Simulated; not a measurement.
## Structure search for Ge₂Sb

These are results of DFT PBE, scalar-relativistic, plane waves, PAW, not measurements. Settings: cutoff 420 eV, Γ-centred meshes spaced at most about 0.3 Å⁻¹, and about 0.25 Å⁻¹ or finer for metals (2π included), Gaussian smearing. No spin polarisation.

The zero of energy is the elements' standard structures at the same level; no fitted shifts are applied.

All energies are static (0 K, no zero-point motion). Only the structures computed here compete, so a lower one can exist. For metals, differences of a few meV/atom aren't resolved. These runs have no spin–orbit coupling, which can matter for Sb.

Invented guesses were relaxed alike, and ends that match in structure were merged. ΔE counts from the first row. Coordination counts all near atoms (for each partner element, those within 1.25 times its shortest distance or 1.15 times the sum of covalent radii, where it is the nearest in units of that sum or under 1.3; a plus sign parts groups by distance over the sum of covalent radii; the shortest distance is added where it exceeds 1.18 times the sum of covalent radii; a slash parts the counts of unlike sites). The ends were matched against large subsets of the Crystallography Open Database and the Materials Project, so a missing match doesn't prove that a structure is unreported.

```
#                                        reached from  type and space group  atoms  Å³/atom                coordination  ΔE (meV/atom)  gap on mesh (eV)  in databases
1                close-packed metal layers stacked AB       P-3m1 (No. 164)      3     23.1                  Ge 6, Sb 6              0              0.00      no match
2  a relaxed cell, shaken at random and relaxed again         Cmcm (No. 63)      6     24.9                  Ge 7, Sb 8             99              0.00      no match
3                                 Hg2Rh type (P4/mmm)      P4/mmm (No. 123)      3     24.6       Ge 8, Sb 8 from 3.1 Å            115              0.00      no match
4                                         random cell      P6/mmm (No. 191)      3     23.2                Ge 2+6, Sb 8            127              0.00      no match
5                       ordered superstructure of fcc       P-3m1 (No. 164)      3     22.7     Ge 12, Sb 12 from 3.2 Å            158              0.00      no match
6                                  TaB2 type (P6/mmm)      P6/mmm (No. 191)      3     22.2   Ge 11 from 2.9 Å, Sb 2+12            161              0.00      no match
7                                 FeSi2 type (P4/mmm)      P4/mmm (No. 123)      3     26.0                  Ge 6, Sb 8            168              0.00      no match
8                                         random cell       F-43m (No. 216)      3     25.4  Ge 8/10 from 2.9 Å, Sb 4+6            177              0.00      no match
```

The lowest: Space group P-3m1 (No. 164), trigonal, a = 4.030 Å, c = 4.917 Å. Ge has 3 Ge at 2.73 Å and 3 Sb at 2.91 Å; around Sb lie 6 Ge at 2.91 Å. Its energy over the elements is +0.18 eV/atom. It can't be a ground state, since the elements alone are lower. An observed structure of this formula, if there is one, may be missing.

```
Ge Sb
1.0
     4.03021    0.00000    0.00000
    -2.01511    3.49026    0.00000
     0.00000    0.00000    4.91703
Ge Sb
2 1
Direct
  0.33333 0.66667 0.85492
  0.66667 0.33333 0.14508
  0.00000 0.00000 0.50000
```

The second: Space group Cmcm (No. 63), orthorhombic, a = 6.342 Å, b = 5.569 Å, c = 8.456 Å. Around Ge lie 3 Ge at 2.69–2.83 Å, 2 Sb at 2.93 Å and 2 Sb at 3.15 Å; Sb is surrounded by 4 Ge at 2.93 Å and 4 Ge at 3.15 Å. Counting all near atoms, the first has Ge 6, Sb 6 and the second has Ge 7, Sb 8. Shaken at random and relaxed again, row 3 falls into row 2, 16 meV/atom lower, so it is a saddle point or a shallow minimum. Cells without such a test can be saddle points.

```cif
data_structure
_symmetry_space_group_name_H-M 'Cmcm'
_symmetry_Int_Tables_number 63
_cell_length_a 6.3424
_cell_length_b 5.5694
_cell_length_c 8.4563
_cell_angle_alpha 90.000
_cell_angle_beta 90.000
_cell_angle_gamma 90.000
_cell_volume 298.70
loop_
_atom_site_label
_atom_site_type_symbol
_atom_site_symmetry_multiplicity
_atom_site_Wyckoff_symbol
_atom_site_fract_x
_atom_site_fract_y
_atom_site_fract_z
_atom_site_occupancy
Ge1 Ge 8 g 0.78796 0.84231 0.75000 1
Sb1 Sb 4 b 0.50000 0.00000 0.00000 1
```

Some candidate types were left out of the draw beforehand, so a known form may be missing.
